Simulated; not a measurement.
**Charge transition levels of Ga started on a Si site next to a N vacancy in β-Si3N4 (first site at 0.232, 0.406, 0.417 in fractions of the cell)**

Supercell of 41 atoms (a = 7.625 Å, b = 7.625 Å, c = 8.731 Å, α = 90.00°, β = 90.00°, γ = 120.00°), the single k point (¼, ¼, ¼) without its symmetry partners, the program with PAW and plane waves, without spin–orbit coupling. Each charge state was relaxed with PBEsol; other functionals are single points on PBEsol atoms; where several starts ran, each row takes the lowest. The valence top and gap of the host come from its small cell on a dense mesh, with the band extrema sought between the mesh points, lined up by the mean potential. Energies hold the monopole and alignment terms (assumed dielectric constant 8) and put the Fermi level at the host's valence top.

PBEsol (host gap 4.19 eV):

```tsv
charge	energy less that of q = +2 (eV)	moment (μB)	nearest atoms to the placed atom or the middle of the vacant sites (Å)
+2	0.000	0 (no spin)	N 1.79, N 1.79, N 1.85, N 2.80
+1	0.260	1.0	N 1.83, N 1.83, N 1.84, Si 2.93
0	-0.167	0 (no spin)	N 1.88, N 1.88, N 1.90, Si 2.83
−1	2.417	1.0	N 1.95, N 1.95, N 2.00, Si 2.57
```

Q: Where do the PBEsol transition levels lie? A level (q/q′) is [E(q′) − E(q)]/(q − q′).

A: Among the charges computed, from the valence top: (+2/0) at -0.08 eV, below the gap; (0/−1) at 2.58 eV. The state +1 is never the lowest among those computed.

Q: With a host gap of 5.76 eV, estimate where HSE06 puts the levels of the charges +2, 0, −1.

A: Among the charges computed, from the valence top: (+2/0) at 0.81 eV, across charges that are missing here (it is a level only if those are never the lowest); (0/−1) at 3.46 eV.

HSE06 (host gap 5.76 eV):

```
charge  energy less that of q = +2 (eV)  moment (μB)  nearest atoms to the placed atom or the middle of the vacant sites (Å)
    +2                            0.000  0 (no spin)                                          N 1.79, N 1.79, N 1.85, N 2.80
     0                            1.618  0 (no spin)                                         N 1.88, N 1.88, N 1.90, Si 2.83
    −1                            5.077          1.0                                         N 1.95, N 1.95, N 2.00, Si 2.57
```

A level within a few tenths of an eV of an edge may be shallow, or near the edge only because that functional's gap is too small. A cell of this size at one k point can't place a shallow carrier.

Each state relaxed from few starts and may have missed a lower structure; the structure can change with the charge, also beyond the atoms listed.

The alignment term reaches 0.36 eV here, and the levels are uncertain by a good part of that.

A level outside the gap means that one of its two charge states isn't stable for a Fermi level in the gap, in this cell.

The neutral complex can take up an electron deep in the gap, somewhat above the middle with both functionals, so within the states computed it acts as an electron trap and not as a shallow acceptor. Electron counting explains this: gallium brings one valence electron fewer than silicon, leaving two for the dangling bonds around the nitrogen vacancy. These probably pair in a bonding combination of mainly Si character, and the next electron must enter a higher orbital.

The shortest Ga–N distance grows with each added electron, from 1.79 to 1.95 Å, while the Ga–Si contact shortens to 2.57 Å in the negative state. This suggests that the extra electron occupies a state with some Ga–Si bonding character, though the contact remains weak. Pairing accompanied by relaxation would also favour skipping +1, but HSE06 leaves that open. The higher levels in HSE06 probably reflect largely a lower valence top. Whether gallium actually binds the vacancy doesn't follow from these energies.

Timing: 16 of the runs behind this (inputs of 2 to 42 atoms) needed 2.1 s to 2.9 min of wall time each (median 26 s), on 2 to 8 threads of Arm Neoverse V2 (where recorded), plus one NVIDIA GB300 GPU for 3 of the runs. Of these: PBEsol single point (5 runs, 2 to 42 atoms), 2.1 to 8.4 s each on 2 to 8 threads, plus one NVIDIA GB300 GPU for one of the runs; PBEsol relaxation (3 runs, 41 atoms), 7.5 to 40 s each on 7 to 8 threads, plus one NVIDIA GB300 GPU for one of the runs; HSE06 single point (7 runs, 2 to 42 atoms), 15 s to 2.9 min each on 2 to 8 threads, plus one NVIDIA GB300 GPU for one of the runs. This isn't a like-for-like benchmark. Some machines were shared with other jobs. The program was a development build.
